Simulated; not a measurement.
Theory: DFT PBE, scalar-relativistic, plane waves, PAW. Cutoff 420 eV, Γ-centred meshes of about 0.25 Å⁻¹ or finer for metals and 0.3 Å⁻¹ for insulators (2π included), Gaussian smearing. No spin polarisation.

Relaxed structures of Zn3O, with energies over the first row. Coordination counts Zn atoms around O (those within 1.25 times the shortest such distance or 1.15 times the sum of covalent radii).

| # | form | sites | V (Å³/atom) | coordination | ΔE (meV/atom) |
| --- | --- | --- | --- | --- | --- |
| 1 | P-3m1 | Zn 2d, 1b; O 1a | 13.2 | O 6 | 0 |
| 2 | Cmcm | Zn 4c, 8e; O 4c | 14.6 | O 5 | 14 |
| 3 | R-3 | Zn 18f; O 6c | 13.2 | O 6 | 37 |
| 4 | P-31m | Zn 6k; O 2d | 13.4 | O 6 | 52 |

A further structure, relaxed alike:

```cif
data_structure
_symmetry_space_group_name_H-M 'P3m1'
_symmetry_Int_Tables_number 156
_cell_length_a 3.0982
_cell_length_b 3.0982
_cell_length_c 6.8860
_cell_angle_alpha 90.000
_cell_angle_beta 90.000
_cell_angle_gamma 120.000
_cell_volume 57.24
loop_
_atom_site_label
_atom_site_type_symbol
_atom_site_symmetry_multiplicity
_atom_site_Wyckoff_symbol
_atom_site_fract_x
_atom_site_fract_y
_atom_site_fract_z
_atom_site_occupancy
Zn1 Zn 1 a 0.00000 0.00000 0.06320 1
Zn2 Zn 1 b 0.33333 0.66667 0.64955 1
Zn3 Zn 1 c 0.66667 0.33333 0.36869 1
O1 O 1 b 0.33333 0.66667 0.92856 1
```

Question: Where does it fall in the ranking, and at what energy?

Answer: It is the lowest, 68 meV/atom below row 1, with space group P3m1 (No. 156) and 14.3 Å³/atom. Counting Zn atoms around O, this cell has O 4 and row 1 has O 6. Around Zn on its first site lie 3 O at 2.01 Å and 3 Zn at 2.76 Å; Zn on its second site is surrounded by 1 O at 1.92 Å and 3 Zn at 2.63 Å; Zn on its third site has 6 Zn at 2.63–2.76 Å and 6 Zn at 3.10 Å; O has 4 Zn at 1.92–2.01 Å.

For metals, differences of a few meV/atom aren't resolved. Trial moments fell under 0.15 μB along the way in P3m1, P-3m1, Cmcm, R-3 and P-31m; another start might hold them. Cells relaxed within their symmetry can be saddle points. Some structure types and database cells were kept out of the candidates from the start, so a known form may be missing.

Wall time of the runs, where recorded: PBE single point (10 runs, 4 to 16 atoms), 12 s to 4.1 min each on one thread; PBE cell relaxation (5 runs, 4 to 8 atoms), 58 s to 6.1 min each on one thread; PBE phonon run, 16 min on 3 threads. They ran on Intel Xeon at 2.5 GHz (Skylake/Cascade Lake). Launch command of the longest: `dft run input.yaml --threads 3 --pin off --max-ram 7680MiB --backend cpu --events-out ev --progress --plain --runs-dir out`. The times give a sense of scale, and aren't a controlled comparison. The hosts were shared, so the times are rough. The program was a development build.
